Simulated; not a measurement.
Theory: DFT PBE, scalar-relativistic, plane waves, PAW. All cells share a 420 eV cutoff and Γ-centred k meshes spaced about 0.3 Å⁻¹ or finer (0.25 for metals, 2π included). No spin polarisation.

A search over trial structures of SiPdRu5 gave this relaxed cell.

```cif
data_structure
_symmetry_space_group_name_H-M 'P4/mmm'
_symmetry_Int_Tables_number 123
_cell_length_a 3.9524
_cell_length_b 3.9524
_cell_length_c 6.4592
_cell_angle_alpha 90.000
_cell_angle_beta 90.000
_cell_angle_gamma 90.000
_cell_volume 100.90
loop_
_atom_site_label
_atom_site_type_symbol
_atom_site_symmetry_multiplicity
_atom_site_Wyckoff_symbol
_atom_site_fract_x
_atom_site_fract_y
_atom_site_fract_z
_atom_site_occupancy
Si1 Si 1 b 0.00000 0.00000 0.50000 1
Ru1 Ru 1 c 0.50000 0.50000 0.00000 1
Ru2 Ru 4 i 0.50000 0.00000 0.28455 1
Pd1 Pd 1 a 0.00000 0.00000 0.00000 1
```

Question: Is it a true minimum?

Answer: As far as tested, yes. The phonons on a 2×2×1 q mesh of the computed 7-atom cell show no imaginary mode. (Phonon run: 8×8×6 k mesh, Gaussian smearing of 0.10 eV.) After random moves of the atoms it relaxes back. The optical modes at Γ run from 125 to 398 cm⁻¹, and the highest mode on the mesh lies at 404 cm⁻¹. Si is surrounded by 8 Ru at 2.42 Å and 2 Pd at 3.23 Å; Ru on a site of symmetry 4/mmm has 8 Ru at 2.70 Å and 4 Pd at 2.79 Å; Ru on a site of symmetry 2mm is surrounded by 2 Si at 2.42 Å, 2 Pd at 2.70 Å and 7 Ru at 2.70–2.79 Å; Pd has 12 Ru at 2.70–2.79 Å and 2 Si at 3.23 Å.

Phonons of metals hang on the k mesh and the smearing.

Wall-clock times, where recorded: PBE cell relaxation (7 atoms), 3.8 min on one thread; PBE phonon run, 28 min on 3 threads. They ran on Intel Xeon at 2.5 GHz (Skylake/Cascade Lake). Launch command of the longer: `dft run input.yaml --threads 3 --pin off --max-ram 7680MiB --backend cpu --events-out ev --progress --plain --runs-dir out`. This isn't a like-for-like benchmark. The hosts were shared, so the times are rough. The program was a development build.
